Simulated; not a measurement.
How an unstable NbH3 structure lowers its energy

All numbers below come from an electronic-structure code, DFT PBE, scalar-relativistic, plane waves, PAW. Settings: cutoff 420 eV, Γ-centred meshes no coarser than 0.19 Å⁻¹ for metals and 0.3 Å⁻¹ for insulators (2π included), Gaussian smearing.

The start was the Li3N type (P6/mmm, No. 191), relaxed within its symmetry. A cell of 8 atoms (2 times the primitive one) was then disturbed at random, relaxed without symmetry and relaxed once more on a fine mesh. For metals, differences of a few meV/atom aren't resolved.

Before:

```
Nb H
1.0
     3.28807    0.00000    0.00000
    -1.64403    2.84755    0.00000
     0.00000    0.00000    3.77300
Nb H
1 3
Direct
  0.00000 0.00000 0.00000
  0.00000 0.00000 0.50000
  0.33333 0.66667 0.00000
  0.66667 0.33333 0.00000
```

After:

```
Nb H
1.0
     1.66983   -5.17718    0.00000
     1.66983    5.17718    0.00000
     0.00000    0.00000    3.32297
Nb H
2 6
Cartesian
  1.6698 -3.6607 0.8307
  1.6698 3.6607 2.4922
  1.6698 -0.7068 2.4922
  1.6698 0.7068 0.8307
  1.6698 -4.7091 2.4922
  1.6698 2.6293 0.8307
  1.6698 4.7091 0.8307
  1.6698 -2.6293 2.4922
```

Q: Is this a distortion of the same structure or a reconstruction, and what lowers the energy?

A: A reconstruction, from P6/mmm (No. 191) to Cmcm (No. 63). Each Nb has on average 10 Nb contacts in place of 8, shorter on average (3.41 → 3.30 Å).

Q: What does it gain?

A: 215 meV/atom, with the volume going from 8.83 to 7.18 Å³/atom. Against the elements the energy goes from 0.11 to -0.11 eV/atom.

Cost: 4 runs of about 3.3 core-minutes in all, on Intel Xeon 6975P-C (Granite Rapids) (shared hosts).